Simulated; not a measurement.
Ionic part of the dielectric constant of NaHO, mode by mode

Level of theory: DFT PBE, scalar-relativistic, plane waves, PAW. Plane waves to 420 eV; Γ-centred k mesh 8×8×4; fixed occupations. No spin polarisation. Phonons by linear response, acoustic sum rule imposed.

The structure is orthorhombic, space group Ama2 (No. 40). The conventional cell has a = 6.329 Å, b = 6.328 Å, c = 3.007 Å, α = 90.00°, β = 90.00°, γ = 90.00°. Na (site symmetry 2) has 4 H at 2.29 to 2.44 Å and 6 O at 2.48 to 2.53 Å as nearest neighbours. H (site symmetry m) is surrounded by 1 O at 0.98 Å. O (site symmetry m) has 1 H at 0.98 Å as nearest neighbours.

It comes from a database structure that was distorted and then relaxed. It needn't be the stable form of this composition.

The primitive cell has V = 60.22 Å³ and ε∞,yy = 2.458. Each polar mode adds Δε = (4.92064×10⁷/V)·S/ν² along y, with S its oscillator strength in e²/amu, ν in cm⁻¹ and V in Å³.

Question: From these modes, find each Δε and ε0,yy.
```csv
ν (cm⁻¹),S_yy (e²/amu)
135.89,0.06688
167.09,0.1535
816.97,0.053
3528.55,0.3605
```

Answer:
```
ν (cm⁻¹)    Δε
  135.89  2.96
  167.09  4.49
  816.97  0.06
 3528.55  0.02
```

The sum is 7.53, so ε0,yy = 9.99; the run's tensor has 10.00.

Question: Where do the longitudinal modes lie for a wave vector along y?

Answer: At 145.19, 309.38, 828.87, 3545.61 cm⁻¹. The Lyddane–Sachs–Teller product Π(ν_LO/ν_TO)² = 4.07 agrees with ε0/ε∞ = 4.07.

The PBE phonon run behind this needed 10 min of wall time on one thread of Arm Neoverse N1, with a peak memory of 0.92 GiB. Command: `dft run input.yaml --threads 1 --pin off --max-ram 2560MiB --backend cpu --events-out ev --progress --plain --runs-dir out`. The host was shared with other jobs. The program was a development build.
